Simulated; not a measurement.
# BeH2: stable or not

The structure comes from a generated guess, relaxed at this level; another structure or a mixture of phases may lie lower.

Method: DFT PBE, scalar-relativistic, plane waves, PAW. Cutoff 420 eV, Γ-centred 6×6×6 mesh (18-atom cell), Gaussian smearing of 0.02 eV, no spin polarisation.

```cif
data_structure
_symmetry_space_group_name_H-M 'I-43m'
_symmetry_Int_Tables_number 217
_cell_length_a 7.1599
_cell_length_b 7.1599
_cell_length_c 7.1599
_cell_angle_alpha 90.000
_cell_angle_beta 90.000
_cell_angle_gamma 90.000
_cell_volume 367.04
loop_
_atom_site_label
_atom_site_type_symbol
_atom_site_symmetry_multiplicity
_atom_site_Wyckoff_symbol
_atom_site_fract_x
_atom_site_fract_y
_atom_site_fract_z
_atom_site_occupancy
Be1 Be 12 d 0.50000 0.00000 0.25000 1
H1 H 24 g 0.35516 0.91131 0.35516 1
```

Energies over the elements count from the elements' standard structures at the same level (H₂ as a molecule), with no fitted energy shifts.

Q: These tests were run: energy against the elements; phonons at Γ; elastic tensor. What do they show?

A:

```json
{"test": "energy against the elements", "result": "−0.043 eV/atom"}
{"test": "phonons at Γ", "result": "lowest optical mode 189 cm⁻¹"}
{"test": "elastic tensor", "result": "least eigenvalue 19 GPa"}
```

It fails none of these tests. Other phases of the system weren't compared here, so this isn't yet thermodynamic stability. Phonons away from Γ weren't computed.

With hydrogen, zero-point motion can shift formation energies by some tens of meV/atom. The run for the phonons used a 6×6×6 k mesh. The run for the elastic tensor used a 6×6×6 k mesh.

Wall-clock times, where recorded: PBE single point (18 atoms), 3.1 s; PBE cell relaxation (18 atoms), 17 s; PBE phonon run, 6.4 min; PBE elastic-constant run (18 atoms), 6.6 min. They ran on one thread of Arm Neoverse V1. Launch command: `dft run input.yaml --threads 1 --pin off --max-ram 2560MiB --backend cpu --events-out ev --progress --plain --runs-dir out`. The times give a sense of scale, and aren't a controlled comparison. The hosts were shared, and the program was a development build.
